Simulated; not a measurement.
The calculation used an electronic-structure code, DFT PBE, scalar-relativistic, plane waves, PAW. Settings: cutoff 420 eV, Γ-centred meshes spaced at most about 0.3 Å⁻¹, and about 0.25 Å⁻¹ or finer for metals (2π included), Gaussian smearing. No spin polarisation.

Each guess is relaxed in cell and atoms at zero pressure, on a coarse mesh first where it starts far from rest and then on a converged one. The steps can't lower the symmetry of the start, but it can rise. Energies are static (0 K, no zero-point motion).

Two unrelaxed guesses for Si4B:

Guess 1.

Space group Im-3m (No. 229). a = 5.192 Å, b = 5.192 Å, c = 5.192 Å, α = 90.00°, β = 90.00°, γ = 90.00°
```json
{"atom": "Si", "site": "8c", "symmetry": ".-3m", "x": "0.2500", "y": "0.2500", "z": "0.7500"}
{"atom": "B", "site": "2a", "symmetry": "m-3m", "x": "0.0000", "y": "0.0000", "z": "0.0000"}
```

Guess 2.

Space group P6/mmm (No. 191). a = 3.457 Å, b = 3.457 Å, c = 6.812 Å, α = 90.00°, β = 90.00°, γ = 120.00°
| atom | site | symmetry | x | y | z |
| --- | --- | --- | --- | --- | --- |
| Si | 3f | mmm | 0.5000 | 0.0000 | 0.0000 |
| Si | 1b | 6/mmm | 0.0000 | 0.0000 | 0.5000 |
| B | 1a | 6/mmm | 0.0000 | 0.0000 | 0.0000 |

Question: Which guess leads to the lower structure, and by how much?

Answer: Guess 1 ends lower, by 0.40 eV/atom. Guess 1: Im-3m at 14.0 Å³/atom → Im-3m at 13.8 Å³/atom; Guess 2: P6/mmm at 14.1 Å³/atom → P6/mmm at 16.5 Å³/atom. Counting Si atoms around B (those within 1.25 times the shortest such distance or 1.15 times the sum of covalent radii, 1.27 where that leaves under three; a plus sign parts nearer from farther groups), the end of guess 1 has B 8 and the end of guess 2 has B 2+6. The end of guess 2 holds Si–Si nets (shortest 2.46 Å); in the end of guess 1 the shortest Si–Si distance is 2.58 Å, near bonding range too. End of guess 1. Conventional cell: a = 5.167 Å. Si is surrounded by 2 B at 2.24 Å and 6 Si at 2.58 Å; B has 8 Si at 2.24 Å. End of guess 2. Conventional cell: a = 4.923 Å, c = 3.929 Å. Si on a site of symmetry mmm is surrounded by 4 Si at 2.46 Å and 2 B at 2.46 Å; Si on a site of symmetry 6/mmm is surrounded by 2 B at 1.96 Å; B has 2 Si at 1.96 Å and 6 Si at 2.46 Å.

Ends held by symmetry can be saddle points. Neither end is the lowest form computed: that has Si and B ordered on diamond sites, space group I4_1/a (No. 88) and lies 0.48 eV/atom below the better end. Even the lowest of the cells shown lies +0.61 eV/atom against the elements. Some types were kept out of the candidates beforehand, so the set may lack a known form.
